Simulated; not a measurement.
The calculation used DFT PBE, scalar-relativistic, plane waves, PAW. All cells share a 420 eV cutoff and Γ-centred k meshes spaced about 0.3 Å⁻¹ or finer (0.25 for metals, 2π included). No spin polarisation in the final relaxations.

All energies are static (0 K, no zero-point motion). All come from trial cells, and lower structures may exist.

Question: Order these relaxed structures of Hf3H by energy, lowest first, with the energy over the lowest of them.
1.

```xyz
8
Lattice="3.2122 0.0000 0.0000 -1.6061 2.7818 0.0000 0.0000 0.0000 15.7007" Properties=species:S:1:pos:R:3 pbc="T T T"
Hf    0.0000    1.8545    1.5030
Hf    1.6061    0.9273   14.1977
Hf    0.0000    1.8545    6.5874
Hf    1.6061    0.9273    9.1133
Hf    1.6061    0.9273    4.0515
Hf    0.0000    1.8545   11.6492
H     0.0000    1.8545   15.1088
H     1.6061    0.9273    0.5919
```

2.

```xyz
8
Lattice="3.2148 0.0000 0.0000 -1.6074 2.7841 0.0000 0.0000 0.0000 15.8110" Properties=species:S:1:pos:R:3 pbc="T T T"
Hf    0.0000    1.8561    1.2409
Hf    1.6074    0.9280    4.0971
Hf    1.6074    0.9280   14.5700
Hf    0.0000    1.8561   11.7139
Hf    0.0000    1.8561    6.6322
Hf    1.6074    0.9280    9.1787
H     0.0000    1.8561    3.2734
H     1.6074    0.9280   12.5375
```

3.

```xyz
4
Lattice="3.1837 0.0000 0.0000 -1.5919 2.7572 0.0000 0.0000 0.0000 7.8352" Properties=species:S:1:pos:R:3 pbc="T T T"
Hf    1.5919    0.9191    5.2686
Hf    0.0000    1.8381    2.5667
Hf    0.0000    0.0000    0.0000
H     0.0000    0.0000    3.9176
```

4.

```xyz
8
Lattice="5.5887 0.0000 0.0000 -2.7943 4.8399 0.0000 0.0000 0.0000 5.1171" Properties=species:S:1:pos:R:3 pbc="T T T"
Hf   -1.8769    3.2509    2.5585
Hf    1.8769    3.2509    0.0000
Hf    3.7538    0.0000    2.5585
Hf    0.9174    1.5890    2.5585
Hf   -0.9174    1.5890    0.0000
Hf    1.8349    0.0000    0.0000
H     2.7943    1.6133    3.8378
H     0.0000    3.2266    1.2793
```

Answer: 1 (0 meV/atom), 2 (35 meV/atom), 3 (49 meV/atom), 4 (76 meV/atom). Forms: 1 P-3m1; 2 P-3m1; 3 P-3m1; 4 P6_322. Counting Hf atoms around H (those within 1.25 times the shortest such distance or 1.15 times the sum of covalent radii): cell 1 has H 4; cell 2 has H 4; cell 3 has H 6; cell 4 has H 6.

The k mesh leaves some 4 meV/atom of noise in the energy of each metallic cell. Spin–orbit coupling, which can matter for Hf, is left out. With hydrogen, zero-point motion can shift such differences by 10 meV/atom or more. A magnetic state wasn't ruled out in cells without spin, among them P-3m1 at 17.2 Å³/atom. Cells relaxed within their symmetry can be saddle points. Some structure types and database cells were kept out of the candidates from the start, so a known form may be missing.

Time and hardware: 8 of the runs behind this (PBE cell relaxation; inputs of 4 to 8 atoms) took 21 s to 3.5 min of wall time each (median 64 s), on one thread of Intel Xeon at 2.7 GHz. Launch command: `dft run input.yaml --threads 1 --pin off --max-ram 2560MiB --backend cpu --events-out ev --progress --plain --runs-dir out`. The hosts were shared, so the times are rough. The program was a development build.
